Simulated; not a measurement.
**Relaxing AlB2-type ThSi₂**

**The experiment.** The Crystallography Open Database holds a cell as deposited of hexagonal ThSi2 (space group P6/mmm), temperature not stated (1961): a, c = 4.136, 4.126 Å, 20.38 Å³/atom.

The computed numbers are results of HSE06, scalar-relativistic (no spin polarisation) in a plane-wave PAW code at 420 eV, 6×6×6 k-mesh, Gaussian smearing of 0.05 eV. The datasets are the program's generated set soft_2.

The start was a prototype's sites filled with these elements; the Crystallography Open Database holds the compound in this structure.

Starting cell, 8 % over the database's volume:

```
CELL_PARAMETERS angstrom
4.12915 0.00000 0.00000
-2.06457 3.57595 0.00000
0.00000 0.00000 4.47088
ATOMIC_POSITIONS crystal
Th 0.00000 0.00000 0.00000
Si 0.33333 0.66667 0.50000
Si 0.66667 0.33333 0.50000
```

The runs in order:

| run | level | k-mesh | kind | V (Å³/atom) | P (GPa) | E − E(final) (meV/atom) | gap on the mesh (eV) |
| --- | --- | --- | --- | --- | --- | --- | --- |
| 1 | PBE | 6×6×4 | fixed cell | 22.01 | -7.1 | – | metal |
| 2 | PBE | 6×6×4 | shape and atoms relaxed, volume fixed | 22.01 | -7.3 | – | metal |
| 3 | PBE | 6×6×4 | shape and atoms relaxed, volume fixed | 20.93 | -2.8 | – | metal |
| 4 | PBE | 6×6×4 | shape and atoms relaxed, volume fixed | 20.38 | 0.0 | – | metal |
| 5 | HSE06 | 6×6×6 | fixed cell | 20.38 | -0.9 | 1.2 | metal |
| 6 | HSE06 | 6×6×6 | shape and atoms relaxed, volume fixed | 20.26 | -0.3 | 0.0 | metal |

The volume is at zero pressure for this level.

The final structure (symmetry read at 0.01 Å). The structure is hexagonal, space group P6/mmm (No. 191). Conventional cell: a = 4.105 Å, b = 4.105 Å, c = 4.164 Å, α = 90.00°, β = 90.00°, γ = 120.00°. Th (site symmetry 6/mmm) is surrounded by 12 Si at 3.15 Å. Si (site symmetry -6m2) has 3 Si at 2.37 Å as nearest neighbours. (Shells end 15 % past the nearest neighbour.)

At the final geometry the gap, band path included, is zero (metallic). The equation of state gives B0 = 120 GPa and B0′ = 4.9. The runs in the table took roughly 3 core-minutes.

**Against experiment.** HSE06 gives 4.105, 4.164 Å and 20.26 Å³/atom, −0.6 % in volume (−0.2 % in length) from the database's cell. The axes miss by −0.7 %, +0.9 %, so errors cancel in the volume. 

Spin–orbit coupling, which matters for such heavy elements, is left out. Pressures of hybrids are less tightly converged. For a metal under a hybrid functional this mesh is coarse. A displaced or strained copy of the relaxed cell lay 1.2 meV/atom lower, so the structure isn't a true minimum at this level, unless the mesh, which matters in a metal, makes it so.

Hardware for the timed run behind this: 4 threads of AMD EPYC 9R45 (Zen 5). The host was shared, and the program was a development build.
